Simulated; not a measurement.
This Cu4Sn structure is the end of a relaxation. The cell was found from a structure generator's guess, not taken from experiment.

These are results of DFT PBE, scalar-relativistic, plane waves, PAW, not measurements. Cutoff 420 eV, Γ-centred mesh, Gaussian smearing, no spin polarisation.

```xyz
10
Lattice="2.9381 0.0000 0.0000 -1.4691 2.5445 0.0000 0.0000 0.0000 20.2997" Properties=species:S:1:pos:R:3 pbc="T T T"
Cu    0.0000    1.6963   17.4960
Cu    0.0000    1.6963    0.9356
Cu    0.0000    1.6963    9.2142
Cu    0.0000    1.6963   12.9534
Cu    1.4691    0.8482   19.3640
Cu    1.4691    0.8482    2.8036
Cu    1.4691    0.8482    7.3462
Cu    1.4691    0.8482   11.0854
Sn    0.0000    1.6963    5.0749
Sn    1.4691    0.8482   15.2247
```

The zero of energy is the elements' standard structures at the same level; no fitted shifts are applied. The references include grey tin.

**Question.** What space group does it have?

**Answer.** P6_3/mmc (No. 194), with Cu and Sn ordered on hcp sites. Conventional cell: a = 2.938 Å, c = 20.300 Å. Around Cu on its first site lie 3 Cu at 2.52 Å, 3 Sn at 2.83 Å and 6 Cu at 2.94 Å; around Cu on its second site lie 6 Cu at 2.52–2.53 Å and 6 Cu at 2.94 Å; around Sn lie 6 Cu at 2.83 Å and 6 Sn at 2.94 Å.

**Question.** What is its formation energy per atom?

**Answer.** +0.29 eV/atom. A positive value: parting into the elements would lower its energy.

**Question.** Is it a metal?

**Answer.** Yes, bands cross the Fermi level on the 12×12×2 mesh.

The last run used a 12×12×2 mesh (in the run's order of axes) for its 10-atom cell and Gaussian smearing of 0.10 eV. Symmetry constrained the relaxation, so the result can be a saddle point. Another cell of Cu4Sn relaxed alike, in I4/m, lies 258 meV/atom lower, so this cell isn't the stable form at this level.

Wall times, where recorded: PBE single point (10 atoms), 2.5 s; PBE cell relaxation (3 runs, 5 to 10 atoms), 21 to 82 s each. They ran on one thread of AMD EPYC 9R45 (Zen 5). Launch command: `dft run input.yaml --threads 1 --pin off --max-ram 2560MiB --backend cpu --events-out ev --progress --plain --runs-dir out`. Each time covers all that its run computed. The hosts were shared, so the times are rough. The program was a development build.
